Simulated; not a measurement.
**Run, HfHg2**

The input, for the program (plane waves, PAW):

```yaml
crystal:
  lattice:
    - [0.03791317, 4.15703877, 4.18330686]
    - [4.28337057, -0.03460101, 4.25582104]
    - [4.29600123, 4.24218361, -0.04723166]
  atoms:
    - { symbol: Hf, position: [0.990965, 0.004719, 0.978573] }
    - { symbol: Hf, position: [0.251429, 0.23504, 0.242742] }
    - { symbol: Hg, position: [0.63313, 0.608519, 0.657881] }
    - { symbol: Hg, position: [0.14836, 0.643509, 0.544238] }
    - { symbol: Hg, position: [0.593532, 0.660305, 0.147879] }
    - { symbol: Hg, position: [0.59499, 0.152749, 0.608866] }
kpoints:
  mp_grid: { grid: [4, 4, 4], shift: [0.0, 0.5, 0.5] }
magnetization:
  spin_polarized: false
scf:
  occupations: { method: fermi_dirac }
  lower_state_search: "off"
  max_iter: 200
hamiltonian:
  pseudopotentials: { kind: paw }
  xc: pbesol
basis:
  ecutwfc: 420
  fft_grid_basis: typed
output:
  forces: true
  stress: true
  eigenvalues: true
  bader: true
  populations: true
  elf: true
  write_potential: true
  volumetric_format: npy
  dos:
    e_range: [-12, 8]
    de: 0.05
    projected: { site_lists: { Hf: [Hf], Hg: [Hg] } }
checkpoint:
  read: saved_state
```

The saved state is an earlier solution for the same cell, perhaps on another mesh. 

Parts of the output:

```
Pseudopotentials: kind: paw
Pseudopotential: Hf, paw, valence charge 26, recommended cutoff 420 eV (normal), Hf.paw
Pseudopotential: Hg, paw, valence charge 20, recommended cutoff 420 eV (normal), Hg.paw
Functional definition: PBEsol
  exchange = pbesol_x
  correlation = pbesol_c
Crystal: 6 atoms, lattice volume = 152.796 Å³
Basis set: ecut = 420 eV, 2981 PW (Γ), exchange–correlation on 80×90×90 points (8 copies of the dense FFT grid, shifted against one another)
Bands: 80, of which v1, the nominal top of the filled ones, is band 66 counted from 1 (65 counted from 0)
Symmetry: 1 space group operations
Space group: P1 (ITA 1), of the structure as read, at distance tolerance 5.3e-5 Å
k-points: 32 of 64 (time reversal used)
Initial density: read from a saved state, or passed on in memory by an earlier SCF of this step, an earlier step, the calling program or the single point that the run made first
Functional: x = pbesol(κ = 0.804, μ = 0.1235), c = pbesol(β = 0.046)
SCF iter   1: F=—  Δρ=7.75e-4  dr2=1.15e-3
SCF iter   2: F=—  Δρ=4.53e-4  dr2=4.32e-4
SCF iter   3: F=—  Δρ=1.29e-4  dr2=3.30e-5
SCF iter   4: F=—  Δρ=7.56e-5  dr2=1.06e-5
SCF iter   5: F=—  Δρ=2.19e-5  dr2=1.20e-6
SCF iter   6: F=-85865.4274 eV  Δρ=5.01e-6  dr2=6.56e-8
Free energy (F): -85865.4274 eV
Harris-Foulkes:  -85865.4274 eV  (|F-HF|=3.16e-8)
Internal energy: -85865.2111 eV  (E = F + TS)
E sigma→0 (E₀):  -85865.3193 eV
Entropy (-TS):   -0.2162 eV (-36.039 meV/atom)
Fermi energy:    14.8442 eV
--- Forces (eV/Å), atoms counted from 1 ---
  atom   1  Hf     0.0305    -0.0730     0.0174
  atom   2  Hf     0.0309     0.0307     0.0409
  atom   3  Hg     0.1364     0.0523    -0.5341
  atom   4  Hg     1.9148    -0.6690    -1.5597
  atom   5  Hg    -1.5377     0.0666     2.4399
  atom   6  Hg    -0.5748     0.5926    -0.4046
--- Stress (GPa, compression-positive) ---
      -10.5910      -0.7303      -2.3034
       -0.7303     -11.8492       0.0918
       -2.3034       0.0918      -9.5268
  P = ⅓ Tr σ = -10.6556 GPa (-106.556 kbar)
--- Bader charges: 6 sites ---
  site symbol  charge [e]  shift [e]
     0     Hf      0.9163     0.0000
     1     Hf      0.9179     0.0000
     2     Hg     -0.4669     0.0000
     3     Hg     -0.4216     0.0000
     4     Hg     -0.4734     0.0000
     5     Hg     -0.4724     0.0000
```

Origin: a known structure type with other elements, at an estimated volume, so it need not be a known compound. Caveats: many states at the Fermi level without spin polarisation, so a magnetic state may lie lower; the k mesh is coarse if the cell is a metal; atoms or cell far from equilibrium.

Run time: the run behind this (6 atoms in its input) needed 66 s on one thread (processor not recorded). The program was a development build.
